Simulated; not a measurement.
PdBr₂: levels along high-symmetry lines

```yaml
crystal:
  lattice:
    - [0.00000, 3.32304, 3.32304]
    - [3.32304, 0.00000, 3.32304]
    - [3.32304, 3.32304, 0.00000]
  atoms:
    - { symbol: Pd, position: [0.00000, 0.00000, 0.00000] }
    - { symbol: Br, position: [0.25000, 0.25000, 0.25000] }
    - { symbol: Br, position: [0.75000, 0.75000, 0.75000] }
```

Atom numbers follow the list: Pd1, Br2, Br3.

The conventional cell has a = 6.646 Å, b = 6.646 Å, c = 6.646 Å, α = 90.00°, β = 90.00°, γ = 90.00°. Pd (atom 1) is surrounded by 8 Br at 2.88 Å. Br (atom 2) has 4 Pd at 2.88 Å as nearest neighbours.

The cell was built from the fluorite type and relaxed in the same program, and has space group Fm-3m; it needn't be a known or the stable phase.

Spin polarisation is left out, and whether a magnetic state lies lower isn't shown here.

Theory: DFT, PBE, all-electron LAPW, scalar-relativistic.

Settings: a Γ-centred 12×12×12 k mesh, Fermi–Dirac smearing of 0.03 eV, basis error target 0.5 meV/atom, no spin polarisation.

Points in fractions of the reciprocal vectors of this cell: Γ (0, 0, 0), X (0.5, 0, 0.5), U (0.625, 0.25, 0.625), K (0.375, 0.375, 0.75), L (0.5, 0.5, 0.5), W (0.5, 0.25, 0.75). The path joins them by straight lines in the order Γ–X–U–K–Γ–L–W–X; legs that retrace an earlier one aren't tabulated. Energies are in eV from the Fermi level.

Q: List the levels at W between -8 and 6 eV.

A: -5.23, -4.88, -3.34 (×2), -2.65, -1.62, -1.41, -1.03 (×2), -0.64, 0.53, 4.44.

Q: List the levels at L between -8 and 6 eV.

A: -3.94 (×2), -3.76, -3.08, -2.87 (×2), -1.73 (×2), -1.45, 0.04 (×2), 5.10.

Q: List the levels at K between -8 and 6 eV.

A: -5.34, -4.38, -4.06, -2.98, -2.59, -1.61, -1.55, -1.22, -1.06, 0.00, 0.18, 4.22.

Q: What is the band gap?

A: none: bands cross the Fermi level, a metal.

Timing: the run behind this (3 atoms in its input) needed 65 s (wall time) on one thread of Intel Xeon Platinum 8488C (Sapphire Rapids), with a peak memory of 0.63 GiB. The command was `dft run input.yaml --threads 1 --pin off --max-ram 3072MiB --backend cpu --events-out ev --progress --plain --runs-dir out`. The host was shared with other jobs. The program was a development build.
